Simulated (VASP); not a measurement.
GaSb (wurtzite): gaps by functional in VASP

```xyz
4
Lattice="4.3236 0.0000 0.0000 -2.1618 3.7444 0.0000 0.0000 0.0000 7.1200" Properties=species:S:1:pos:R:3 pbc="T T T"
Ga    0.0000    2.4963    0.0032
Ga    2.1618    1.2481    3.5632
Sb    0.0000    2.4963    2.6668
Sb    2.1618    1.2481    6.2268
```

All runs share this cell. Band v is the last that the valence electrons fill when counted band by band, and c is the next. A negative gap between them is a band overlap, as in a metal.

```
 level  gap (eV)  least direct gap (eV)  pressure (GPa)
   PBE      0.00                   0.00             2.0
   LDA      0.00                   0.00            -1.9
PBEsol      0.00                   0.00            -0.5
```

Time and hardware: 3 timed runs behind this (inputs of 4 atoms) needed 2.6 to 2.7 min of wall time each, on one MPI rank of Intel Xeon Platinum 8488C. The hosts were shared with other jobs, which can slow a run.
